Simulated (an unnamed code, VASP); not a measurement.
One calculation of MoSe2, two programs

POSCAR

```
MoSe2
1.0
    0.0000000000      3.1517408900      3.1517408900
    3.1517408900      0.0000000000      3.1517408900
    3.1517408900      3.1517408900      0.0000000000
Mo Se
1 2
Direct
    0.0000000000      0.0000000000      0.0000000000
    0.2500000000      0.2500000000      0.2500000000
    0.7500000000      0.7500000000      0.7500000000
```

INCAR.step1

```
PREC     = Accurate       # precision mode
ENCUT    = 520            # plane-wave cutoff, eV
EDIFF    = 1E-5           # SCF threshold, eV
ISMEAR   = -1             # smearing method
SIGMA    = 0.05           # smearing width, eV
LREAL    = F              # projectors in reciprocal space
LASPH    = T              # aspherical terms in the spheres
NELM     = 60             # most SCF steps
ALGO     = Normal         # electronic algorithm
ISIF     = 2              # what is computed and relaxed
LWAVE    = T              # write WAVECAR
LCHARG   = F              # write CHGCAR
NBANDS   = 20             # bands
GGA      = PE             # functional
```

INCAR.step2

```
PREC     = Accurate       # precision mode
ENCUT    = 520            # plane-wave cutoff, eV
EDIFF    = 1E-6           # SCF threshold, eV
ISMEAR   = -1             # smearing method
SIGMA    = 0.05           # smearing width, eV
LREAL    = F              # projectors in reciprocal space
LASPH    = T              # aspherical terms in the spheres
NELM     = 60             # most SCF steps
ALGO     = Normal         # electronic algorithm
ISIF     = 2              # what is computed and relaxed
LWAVE    = F              # write WAVECAR
LCHARG   = F              # write CHGCAR
GGA      = PE             # functional
LHFCALC  = T              # exact exchange
HFSCREEN = 0.2            # screening, 1/A
AEXX     = 0.15           # exact-exchange fraction
PRECFOCK = Fast         
NBANDS   = 20             # bands
ISTART   = 1
```

Contents of KPOINTS:

```
regular mesh
0
Gamma
  4 4 4
```

input.yaml

```yaml
crystal:
  lattice:
    - [0.0, 3.15174089, 3.15174089]
    - [3.15174089, 0.0, 3.15174089]
    - [3.15174089, 3.15174089, 0.0]
  atoms:
    - { symbol: Mo, position: [0.0, 0.0, 0.0] }
    - { symbol: Se, position: [0.25, 0.25, 0.25] }
    - { symbol: Se, position: [0.75, 0.75, 0.75] }
hamiltonian:
  xc: { exchange: pbe, correlation: pbe, exx: { coeff: 0.15, omega: 0.2 } }
  pseudopotentials: { kind: paw }
kpoints:
  mp_grid: { grid: [4, 4, 4] }
scf:
  occupations: { method: fermi_dirac, width: 0.05 }
output:
  forces: true
  stress: true
  eigenvalues: true
```

Measurements of this composition are mostly on another form, of space group No. 194.

Alike in both runs: task single point; functional HSE(alpha, omega); k mesh 4 × 4 × 4; occupations fermi-dirac, width 0.05 eV; no spin polarisation.

```csv
,VASP,unnamed code
version,VASP 6.6.1,unnamed code
potentials or method,"VASP PAW PBE potentials, release 64 (Mo_sv, Se)",unnamed-code PAW
plane-wave cutoff (eV),520,420
valence electrons in the cell,26,46
```

VASP gave:

| Quantity | Value |
| --- | --- |
| gap on the k mesh at the Fermi level (eV) | none |
| pressure (GPa) | -7.9 |

Question: Estimate the unnamed code's values.

Answer: gap on the k mesh at the Fermi level (eV): none; pressure (GPa): -7.8.

A gap of «none» marks a metal or a gap that the smearing closes. The functional is the same, so the differences come from potentials, cutoffs and numerics. The two sets of potentials don't hold the same shells in valence.

Caveats: the k mesh is coarse (spacing up to 0.43 Å⁻¹), so the values aren't converged, least of all with exact exchange; the PAW data sets were made with another functional, which shifts forces and pressure a little (VASP); the PAW data sets come from PBE, with cores solved anew for the run's functional, which leaves a small shift of forces and pressure (unnamed code); the thresholds are loose for stress (unnamed code).

Cost of the runs:

|  | VASP | unnamed code |
| --- | --- | --- |
| wall time | not given | 26 s |
| run on | 1 core | 1 thread |
| processor | Intel Xeon Platinum 8488C (Sapphire Rapids) | Intel Xeon at 2.3 GHz |
| launch command | `mpirun -np 1 vasp_std > vasp.out` | `dft run input.yaml --threads 1 --pin off --max-ram 3584MiB --backend cpu --events-out ev --progress --plain --runs-dir out` |

Each run was timed once on a shared host, so it is rough. A time includes anything else that the run computed. The unnamed code was a development build. These times show the scale of the cost.
